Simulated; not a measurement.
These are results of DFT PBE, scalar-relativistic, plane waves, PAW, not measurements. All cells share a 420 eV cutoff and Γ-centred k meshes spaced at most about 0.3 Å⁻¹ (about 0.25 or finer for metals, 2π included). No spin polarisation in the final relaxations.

All energies are static (0 K, no zero-point motion). All come from trial cells, and lower structures may exist.

Task: Which of these relaxed structures of B is the lowest in energy?
1.

```xyz
4
Lattice="2.8432 0.0000 0.0000 -1.4216 2.4623 0.0000 0.0000 0.0000 4.2196" Properties=species:S:1:pos:R:3 pbc="T T T"
B     0.0000    1.6415    2.1098
B     1.4216    0.8208    2.1098
B     0.0000    0.0000    0.8295
B     0.0000    0.0000    3.3901
```

2.

```xyz
5
Lattice="2.4574 1.4188 1.6588 -2.4574 1.4188 1.6588 0.0000 -2.8376 1.6588" Properties=species:S:1:pos:R:3 pbc="T T T"
B     0.8242   -1.4275    2.4882
B     0.8242    1.4275    2.4882
B    -1.6484    0.0000    2.4882
B     0.0000    0.0000    1.5880
B     0.0000    0.0000    3.3885
```

3.

```xyz
4
Lattice="3.2800 -1.4510 0.0000 3.2800 1.4510 0.0000 -0.4323 0.0000 3.1349" Properties=species:S:1:pos:R:3 pbc="T T T"
B     0.5674    0.0000    1.9353
B     4.6228    0.0000    2.6851
B     5.5602    0.0000    1.1996
B     1.5048    0.0000    0.4497
```

Result: 2. It has space group R32 (No. 155); the next, 3, with space group C2/m (No. 12), lies 50 meV/atom higher. Counting all near atoms (those within 1.25 times the shortest such distance or 1.15 times the sum of covalent radii, 1.27 where that leaves under three; a slash parts the counts of unlike sites), the lowest has B 6/7 and the next has B 5/6.

Cells relaxed within their symmetry can be saddle points. The part of the Crystallography Open Database at hand lists B in space groups No. 58, 134, 166; no cell shown has one of them. Some structure types and database cells were kept out of the candidates from the start, so a known form may be missing.

Timing: 3 of the runs behind this (PBE cell relaxation; inputs of 4 to 5 atoms) needed 24 s to 3.4 min of wall time each, on one thread of Intel Xeon at 2.7 GHz. Launch command: `dft run input.yaml --threads 1 --pin off --max-ram 2560MiB --backend cpu --events-out ev --progress --plain --runs-dir out`. The hosts were shared, so the times are rough. The program was a development build.
